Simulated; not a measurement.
Ga2PtCl4 under compression: one row to predict

The cell was found from a structure generator's guess, not taken from experiment.

These are results of DFT PBE, scalar-relativistic, plane waves, PAW, not measurements. The final run on the 7-atom cell used 420 eV, a Γ-centred 4×4×8 mesh, 0.02 eV smearing and no spin polarisation.

```yaml
crystal:
  lattice:
    - [6.98161, 0.00000, 0.00000]
    - [0.00000, 6.98161, 0.00000]
    - [0.00000, 0.00000, 4.01005]
  atoms:
    - { symbol: Ga, position: [0.50000, 0.00000, 0.50000] }
    - { symbol: Ga, position: [0.00000, 0.50000, 0.50000] }
    - { symbol: Pt, position: [0.00000, 0.00000, 0.00000] }
    - { symbol: Cl, position: [0.23464, 0.23464, 0.00000] }
    - { symbol: Cl, position: [0.76536, 0.23464, 0.00000] }
    - { symbol: Cl, position: [0.76536, 0.76536, 0.00000] }
    - { symbol: Cl, position: [0.23464, 0.76536, 0.00000] }
```

The cell was set to several volumes, with shape and atoms relaxed at each where symmetry leaves them free. Pressure is positive in compression, and energies count from the lowest row.

| row | V (Å³/atom) | P (GPa) | ΔE (meV/atom) | gap on mesh (eV) |
| --- | --- | --- | --- | --- |
| 1 | 24.572 | 2.73 | 25.3 | 0.51 |
| 2 | 25.410 | 1.86 | 13.4 | 0.70 |
| 3 | 26.248 | ? | ? | ? |
| 4 | 27.085 | 0.52 | 1.4 | 0.99 |
| 5 | 27.923 | 0.01 | 0.0 | 1.10 |
| 6 | 28.761 | -0.39 | 1.1 | 1.20 |
| 7 | 29.598 | -0.74 | 4.1 | 1.29 |
| 8 | 30.715 | -1.11 | 10.8 | 1.39 |

Task: Find B = −V·ΔP/ΔV from rows 4 and 6 and from rows 1 and 2, and from the two its slope B′ and its value B0 at zero pressure.

Result: Rows 4 and 6 give −(27.085 + 28.761)/2 × (-0.39 − (0.52))/(28.761 − 27.085) = 15.2 GPa at a mean pressure of 0.07 GPa. Rows 1 and 2 give −(24.572 + 25.410)/2 × (1.86 − (2.73))/(25.410 − 24.572) = 25.9 GPa at a mean pressure of 2.29 GPa. So B′ = (25.9 − 15.2)/(2.29 − (0.07)) = 4.82 and B0 = 15.2 − 4.82 × (0.07) = 14.9 GPa. A third-order Birch–Murnaghan fit to all the energies gives B0 = 15.3 GPa and B′ = 5.0.

Task: Estimate the pressure and energy of row 3.

Result: From row 5, V0 = 27.923 × (1 + (0.01)/14.9) = 27.942 Å³/atom. Murnaghan's form P = (B0/B′)·[(V0/V)^B′ − 1] gives (14.9/4.82) × [(27.942/26.248)^4.82 − 1] = 1.09 GPa; the computed pressure is 1.13 GPa, so the estimate is off by -0.04 GPa. The work of compression from row 4, with the mean of the two pressures, gives ΔE = 1.4 + (1.09 + 0.52)/2 × (27.085 − 26.248)/160.2 × 1000 = 5.6 meV/atom (1 eV/Å³ = 160.2 GPa); the computed value is 5.7 meV/atom.

Task: Fit the gap against pressure through the other rows and estimate it at the computed pressure of row 3.

Result: Over the 7 rows the mean pressure is 0.4114 GPa and the mean gap is 1.026 eV. The sums of products of deviations are S_xx = 11.93 and S_xy = -2.699, so the slope is -2.699/11.93 = -0.2262 (r = -1.00, rms misfit 0.01 eV). At 1.13 GPa the line gives 1.026 + (-0.2262) × (1.13 − 0.4114) = 0.86 eV. The computed value is 0.87 eV, so the line is off by -0.01 eV, no more than the largest miss among the fitted rows (0.02 eV).

No dispersion correction is applied, so the spacing and binding between layers, chains or molecules are poorly described. Spin–orbit coupling, which can matter for Pt, is left out. Kohn–Sham gaps at this level usually fall short of measured ones. All volumes keep the k mesh of the relaxed cell. A later test with randomly moved atoms came back to the same energy, though modes that don't fit the test's cell weren't probed.

Wall times with 7 atoms in the input, where recorded: PBE cell relaxation (2 runs), 3.6 to 20 s each; PBE fixed-volume relaxation (7 runs), 14 to 18 s each. They ran on one thread of AMD EPYC 9R45 (Zen 5). Launch command: `dft run input.yaml --threads 1 --pin off --max-ram 2560MiB --backend cpu --events-out ev --progress --plain --runs-dir out`. Each time covers all that its run computed. The hosts were shared, and the program was a development build.
